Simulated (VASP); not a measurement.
A VASP 6.6.1 single-point calculation on MgSe

INCAR

```
NBANDS = 11
PREC = Accurate
LASPH = .TRUE.
ENCUT = 520
ISMEAR = -1
SIGMA = 0.02
GGA = PE
ISIF = 2
NSW = 0
NELECT = 8.1
NELM = 120
IBRION = -1
LWAVE = .FALSE.
LCHARG = .FALSE.
LREAL = Auto
EDIFF = 1E-9
```

KPOINTS

```
KPOINTS created by Atomic Simulation Environment
0
Gamma
8 8 8
0 0 0
```

POSCAR

```
Mg Se
 1.0000000000000000
     0.0000000000000000    3.0924831457000002    3.0924831457000002
     3.0924831457000002    0.0000000000000000    3.0924831457000002
     3.0924831457000002    3.0924831457000002    0.0000000000000000
 Mg  Se
   1   1
Cartesian
  0.0000000000000000  0.0000000000000000  0.0000000000000000
  1.5462415728500001  1.5462415728500001  1.5462415728500001
```

The recommended PBE PAW datasets give the neutral cell 8 valence electrons.

Command

```
mpirun -np 1 vasp_std
```

OSZICAR

```
N       E                     dE             d eps       ncg     rms          rms(c)
DAV:   1     0.270955805733E+02    0.27096E+02   -0.30410E+03   638   0.554E+02
DAV:   2    -0.537530247956E+01   -0.32471E+02   -0.31543E+02   769   0.954E+01
DAV:   3    -0.755028981911E+01   -0.21750E+01   -0.21714E+01   769   0.270E+01
DAV:   4    -0.756712401450E+01   -0.16834E-01   -0.16833E-01   745   0.285E+00
DAV:   5    -0.756727545085E+01   -0.15144E-03   -0.15144E-03   769   0.269E-01    0.315E+00
DAV:   6    -0.716955042165E+01    0.39773E+00   -0.93469E-01   683   0.327E+00    0.184E+00
DAV:   7    -0.713642451137E+01    0.33126E-01   -0.23755E-01   752   0.182E+00    0.102E+00
DAV:   8    -0.714029535984E+01   -0.38708E-02   -0.11707E-02   737   0.628E-01    0.342E-01
DAV:   9    -0.714016381737E+01    0.13154E-03   -0.25199E-04   734   0.865E-02    0.165E-01
DAV:  10    -0.714030039523E+01   -0.13658E-03   -0.28262E-04   704   0.779E-02    0.226E-02
DAV:  11    -0.714030483484E+01   -0.44396E-05   -0.29764E-05   764   0.196E-02    0.181E-02
DAV:  12    -0.714030710006E+01   -0.22652E-05   -0.45774E-06   752   0.973E-03    0.346E-03
DAV:  13    -0.714030708121E+01    0.18850E-07   -0.31285E-07   755   0.241E-03    0.155E-03
DAV:  14    -0.714030707336E+01    0.78527E-08   -0.54479E-08   771   0.103E-03    0.127E-04
DAV:  15    -0.714030707851E+01   -0.51487E-08   -0.11533E-09   743   0.181E-04    0.135E-04
DAV:  16    -0.714030707938E+01   -0.87306E-09   -0.88630E-10   562   0.116E-04
   1 F= -.71403071E+01 E0= -.71399501E+01  d E =-.714000E-03
```

From OUTCAR

```
k-points           NKPTS =     29   k-points in BZ     NKDIM =     29   number of bands    NBANDS=     11

   NELECT =       8.1000    total number of electrons

   dimension x,y,z NGX =    36 NGY =   36 NGZ =   36
   dimension x,y,z NGXF=    72 NGYF=   72 NGZF=   72

  energy-cutoff  :      520.00
  volume of cell :       59.15
      direct lattice vectors                 reciprocal lattice vectors
     0.000000000  3.092483146  3.092483146    -0.161682369  0.161682369  0.161682369
     3.092483146  0.000000000  3.092483146     0.161682369 -0.161682369  0.161682369
     3.092483146  3.092483146  0.000000000     0.161682369  0.161682369 -0.161682369

 k-points in reciprocal lattice and weights: KPOINTS created by Atomic Simulation Env
   0.00000000  0.00000000  0.00000000       0.002
   0.12500000  0.00000000  0.00000000       0.016
   0.25000000  0.00000000  0.00000000       0.016
   0.37500000  0.00000000  0.00000000       0.016
   0.50000000  0.00000000  0.00000000       0.008
   0.12500000  0.12500000  0.00000000       0.012
   0.25000000  0.12500000  0.00000000       0.047
   0.37500000  0.12500000  0.00000000       0.047
   ...

 E-fermi :   3.5532

 k-point     1 :       0.0000    0.0000    0.0000
  band No.  band energies     occupation
      1     -11.2690      2.00000
      2      -0.0017      2.00000
      3      -0.0017      2.00000
      4      -0.0017      2.00000
      5       2.0804      2.00000
      6       6.7780      0.00000
      7       6.7780      0.00000
      8       6.7780      0.00000
      9       9.9649      0.00000
     10       9.9649      0.00000
     11      10.8010      0.00000

 k-point     2 :       0.1250    0.0000    0.0000
  band No.  band energies     occupation
      1     -11.2127      2.00000
      2      -0.7210      2.00000
      3      -0.0546      2.00000
      4      -0.0546      2.00000
      5       2.7969      2.00000
      6       6.5754      0.00000
      7       6.9320      0.00000
      8       6.9320      0.00000
      9       9.4590      0.00000
     10       9.4590      0.00000
     11      11.0695      0.00000

 k-point     3 :       0.2500    0.0000    0.0000
  band No.  band energies     occupation
      1     -11.0701      2.00000
      2      -1.7836      2.00000
      3      -0.1738      2.00000
      4      -0.1738      2.00000
      5       3.6224      0.06110
      6       6.6389      0.00000
      7       7.0412      0.00000
      8       7.0412      0.00000
      9       9.3975      0.00000
     10       9.3975      0.00000
     11      10.3286      0.00000

 k-point     4 :       0.3750    0.0000    0.0000
  band No.  band energies     occupation
      1     -10.9163      2.00000
      2      -2.5601      2.00000
      3      -0.2828      2.00000
      4      -0.2828      2.00000
      5       3.8077      0.00001
      6       6.8255      0.00000
      7       6.8255      0.00000
      8       7.2821      0.00000
      9      10.2182      0.00000
     10      10.4809      0.00000
     11      10.4809      0.00000

 k-point     5 :       0.5000    0.0000    0.0000
  band No.  band energies     occupation
      1     -10.8488      2.00000
      2      -2.8435      2.00000
      3      -0.3254      2.00000
      4      -0.3254      2.00000
      5       3.7889      0.00002
      6       6.7008      0.00000
      7       6.7008      0.00000
      8       7.5756      0.00000
      9      10.7265      0.00000
     10      12.2067      0.00000
     11      12.2067      0.00000

 ...

  Total       -0.4433895     -0.4433895     -0.4433895     -0.0000000     -0.0000000      0.0000000
  in kB      -12.0100260    -12.0100260    -12.0100260     -0.0000000     -0.0000000      0.0000000
  external PRESSURE =     -12.0100260 kB  Pullay stress =       0.0000000 kB

 POSITION                                       TOTAL-FORCE (eV/Angst)
 -----------------------------------------------------------------------------------
      0.00000      0.00000      0.00000         0.000000      0.000000      0.000000
      1.54624      1.54624      1.54624        -0.000000     -0.000000     -0.000000
 -----------------------------------------------------------------------------------
    total drift:                                0.000000      0.000000      0.000000

  FREE ENERGIE OF THE ION-ELECTRON SYSTEM (eV)
  ---------------------------------------------------
  free  energy   TOTEN  =        -7.1403070794 eV

  energy  without entropy=       -7.1395930791  energy(sigma->0) =       -7.13995008
```

It converged. Results: pressure -1.2 GPa.

The cell is charged and sits in a uniform background.

On sound settings PBE gives a gap of 2.15 eV on its mesh and a pressure of -3.5 GPa for the intended cell.

The run took about 26 s on one core of a shared host (Intel Xeon Platinum 8488C) and held 0.2 GiB at most.
